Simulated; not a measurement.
All numbers below come from DFT PBE, scalar-relativistic, plane waves, PAW. Settings: cutoff 420 eV, Γ-centred meshes spaced at most about 0.3 Å⁻¹, and about 0.25 Å⁻¹ or finer for metals (2π included), Gaussian smearing. No spin polarisation in the final relaxations.

All energies are static (0 K, no zero-point motion). All come from trial cells, and lower structures may exist.

Question: These unrelaxed guesses for Hf2TiN3 are each relaxed within their symmetry. Order them by the energy at which they end, lowest first.
A.

Space group I4/mmm (No. 139). a = 3.414 Å, b = 3.414 Å, c = 14.484 Å, α = 90.00°, β = 90.00°, γ = 90.00°
```
atom  site  symmetry       x       y       z
  Hf    4e       4mm  0.5000  0.5000  0.3333
  Ti    2b     4/mmm  0.5000  0.5000  0.0000
   N    2a     4/mmm  0.0000  0.0000  0.0000
   N    4e       4mm  0.5000  0.5000  0.1667
```

B.

Space group P-62m (No. 189). a = 5.802 Å, b = 5.802 Å, c = 5.790 Å, α = 90.00°, β = 90.00°, γ = 120.00°
```
atom  site  symmetry       x       y       z
  Hf    1b      -62m  0.0000  0.0000  0.5000
  Hf    3f       m2m  0.3333  0.3333  0.0000
  Ti    2d      -6.. 0.6667  0.3333  0.5000
   N    6i       ..m  0.3333  0.0000  0.7500
```

Answer: A (ends in I4/mmm, 0 meV/atom), B (ends in P-62m, 69 meV/atom).

Spin–orbit coupling, which can matter for Hf, is left out. Cells relaxed within their symmetry can be saddle points. Some types were kept out of the candidates beforehand, so the set may lack a known form.

Of two of the runs behind this (PBE cell relaxation; inputs of 6 to 12 atoms), the shorter needed 9.2 min of wall time and the longer 20 min, on one thread of Intel Xeon at 2.5 GHz (Skylake/Cascade Lake). Launch command: `dft run input.yaml --threads 1 --pin off --max-ram 2560MiB --backend cpu --events-out ev --progress --plain --runs-dir out`. The hosts were shared, and the program was a development build.
